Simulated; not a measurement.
Theory: DFT PBE, scalar-relativistic, plane waves, PAW. Settings: cutoff 420 eV, Γ-centred meshes spaced at most about 0.3 Å⁻¹, and about 0.25 Å⁻¹ or finer for metals (2π included), Gaussian smearing. No spin polarisation in the final relaxations.

Energies over the elements count from the elements' standard structures at the same level, with no fitted energy shifts. The references include grey tin.

A relaxed structure of SnPb3S4 has 26.63 Å³/atom, −0.51 eV/atom against the elements, no gap on its mesh:

Space group I4/mmm (No. 139). a = 5.973 Å, b = 5.973 Å, c = 11.944 Å, α = 90.00°, β = 90.00°, γ = 90.00°
```
atom  site  symmetry       x       y       z
  Sn    2a     4/mmm  0.0000  0.0000  0.0000
  Pb    2b     4/mmm  0.5000  0.5000  0.0000
  Pb    4d      -4m2  0.0000  0.5000  0.2500
   S    4e       4mm  0.5000  0.5000  0.2541
   S    4c      mmm.  0.0000  0.5000  0.0000
```

Question: Se takes the place of S on the same sites, and the cell is relaxed. What changes?

Answer: SnPb3Se4 has a = 6.182 Å, c = 12.363 Å: 29.53 Å³/atom, −0.53 eV/atom against the elements, no gap on its mesh. The volume per atom changes by +10.9 % and the formation energy by -0.02 eV/atom (from unrounded values). Covalent radii: S 1.05 Å, Se 1.20 Å; electronegativities 2.58 and 2.55. The cell follows the size of the atom. Around Sn lie 6 Se at 3.04–3.09 Å; around Pb on a site of symmetry -4m2 lie 6 Se at 3.09 Å; around Pb on a site of symmetry 4/mmm lie 6 Se at 3.09–3.14 Å; around Se on a site of symmetry mmm lie 4 Pb at 3.09 Å and 2 Sn at 3.09 Å; 1 more site not described.

```yaml
crystal:
  lattice:
    - [-3.09089, 3.09089, 6.18129]
    - [3.09089, -3.09089, 6.18129]
    - [3.09089, 3.09089, -6.18129]
  atoms:
    - { symbol: Sn, position: [0.00000, 0.00000, 0.00000] }
    - { symbol: Pb, position: [0.75000, 0.25000, 0.50000] }
    - { symbol: Pb, position: [0.25000, 0.75000, 0.50000] }
    - { symbol: Pb, position: [0.50000, 0.50000, 0.00000] }
    - { symbol: Se, position: [0.50000, 0.00000, 0.50000] }
    - { symbol: Se, position: [0.00000, 0.50000, 0.50000] }
    - { symbol: Se, position: [0.24610, 0.24610, 0.00000] }
    - { symbol: Se, position: [0.75390, 0.75390, 0.00000] }
```

The two cells were relaxed from separate starts that ended on the same group and sites; neither need be the stable form of its compound. These runs have no spin–orbit coupling, which can matter for Pb. The reference forms of S and Se are held partly by dispersion forces, which this level lacks. Cells relaxed within their symmetry can be saddle points.

Run times: of two of the runs behind this (PBE cell relaxation; inputs of 8 atoms), the shorter needed 34 s of wall time and the longer 38 s, on 1 to 4 threads of AMD EPYC 9R45 (Zen 5) or Arm Neoverse V2. Launch command of the longer: `dft run input.yaml --threads 4 --pin off --max-ram 8192MiB --backend cpu --events-out ev --progress --plain --runs-dir out`. The hosts were shared with other jobs. The program was a development build.
